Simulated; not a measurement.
Relaxed sheet of LaN:

```xyz
2
Lattice="3.5200 0.0000 0.0000 0.0000 3.5200 0.0000 0.0000 0.0000 28.0000" Properties=species:S:1:pos:R:3 pbc="T T F"
La    0.0000    0.0000   13.9998
N     1.7600    1.7600   14.0002
```

Computed with an electronic-structure code, DFT PBE+D3(BJ), scalar-relativistic, plane waves, PAW. Plane waves to 420 eV, a k mesh through Γ of 12×12×1 on the computed 2-atom cell and Gaussian smearing (0.10 eV); no spin polarisation. The sheet is isolated along c (Coulomb cut-off).

Atoms relax at each strain; gaps are the least on the k mesh and, where one was run, the band path; stress is positive in compression; a small gap beside an unstrained semimetal counts as not resolved, since a crossing can lie between the k points. Unstrained, the gap is none (metal or semimetal) and the thickness 0.000 Å.

(1) How does it respond to biaxial strain?

Spin-orbit coupling is left out, which matters for the bands of heavy elements. Empty f levels come out too low without a Hubbard U and can form the conduction band's edge or flat bands above it. The sheet is a generated trial structure of the square type, which may not exist. Gaps are read on the k points sampled, so a band crossing between them can be missed.

## Answers

(1) 
```csv
strain (%),ΔE (meV/cell),σxx (N/m),σyy (N/m),gap
-4,179.5,6.32,6.32,none (metal or semimetal)
-2,43.1,2.89,2.89,none (metal or semimetal)
+2,38.1,-2.44,-2.44,none (metal or semimetal)
+4,148.3,-4.50,-4.50,not resolved
+7,431.3,-6.92,-6.92,not resolved
```

The stresses at ±2 % give slopes of 133 (xx) and 133 N/m (yy), which are C11 + C12 and C22 + C12 of the sheet. The energy agrees: (ΔE₊ + ΔE₋)/(ε²·A) with A = 12.39 Å² is 262 N/m, against their sum of 267 N/m. Compression by 2 % costs more than stretching (43 against 38 meV), the usual anharmonicity of bonds.

Wall-clock times with 2 atoms in the input, where recorded: PBE+D3(BJ) relaxation (5 runs), 7.7 to 9.4 s each; PBE+D3(BJ) cell relaxation, 36 s. They ran on 2 threads of Arm Neoverse V1. Launch command: `dft run input.yaml --threads 2 --pin off --max-ram 5632MiB --backend cpu --events-out ev --progress --plain --runs-dir out`. The times give a sense of scale, and aren't a controlled comparison. The hosts were shared with other jobs. The program was a development build.
